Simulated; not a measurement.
Start of a relaxation of AlCu₆:

```
CELL_PARAMETERS angstrom
6.91100 0.00000 0.00000
-3.45550 5.98510 0.00000
0.00000 0.00000 4.26600
ATOMIC_POSITIONS crystal
Al 0.66667 0.33333 0.75000
Al 0.33333 0.66667 0.25000
Cu 0.38095 0.47619 0.75000
Cu 0.95238 0.19048 0.75000
Cu 0.52381 0.90476 0.75000
Cu 0.23810 0.04762 0.75000
Cu 0.09524 0.61905 0.75000
Cu 0.80952 0.76191 0.75000
Cu 0.90476 0.38095 0.25000
Cu 0.76191 0.95238 0.25000
Cu 0.47619 0.09524 0.25000
Cu 0.19048 0.23810 0.25000
Cu 0.04762 0.80952 0.25000
Cu 0.61905 0.52381 0.25000
```

Theory: DFT PBE, scalar-relativistic, plane waves, PAW. Cutoff 420 eV, Gaussian smearing, Γ-centred meshes. Cell and atoms relax first on a coarse mesh, the cell is then made exact in the group found at 0.06 to 0.08 Å, and last on a converged mesh; the steps can't lower the symmetry of their start. No spin polarisation.

A guess keeps its type if space group and coordination stay and the shape of the cell changes little (axis ratios within about 15 %, angles within 6°); the volume may change.

Problem. Will the relaxed cell still be of the starting type?

Solution. It keeps its type. The symmetry stays P6_3/m (No. 176). The volume per atom shrinks by 2.7 %, from 12.6 to 12.3 Å³. The shortest distance goes from 2.61 Å (Al–Cu and Cu–Cu) to 2.57 Å (Cu–Cu). The ratio c/a of the conventional cell changes by a factor of 1.00. Counting neighbours within 15 % of an atom's shortest distance, the start has Al 12, Cu 12 and the end Al 12, Cu 12.

The last run used a 6×6×8 mesh (in the run's order of axes) for its 14-atom cell and Gaussian smearing of 0.10 eV. Symmetry constrained the relaxation, so the result can be a saddle point.

Cost: of two of the runs behind this (PBE cell relaxation; inputs of 14 atoms), the shorter took 35 s of wall time and the longer 2.2 min, on one thread of Intel Xeon 6975P-C (Granite Rapids). Launch command: `dft run input.yaml --threads 1 --pin off --max-ram 2560MiB --backend cpu --events-out ev --progress --plain --runs-dir out`. The hosts were shared, and the program was a development build.
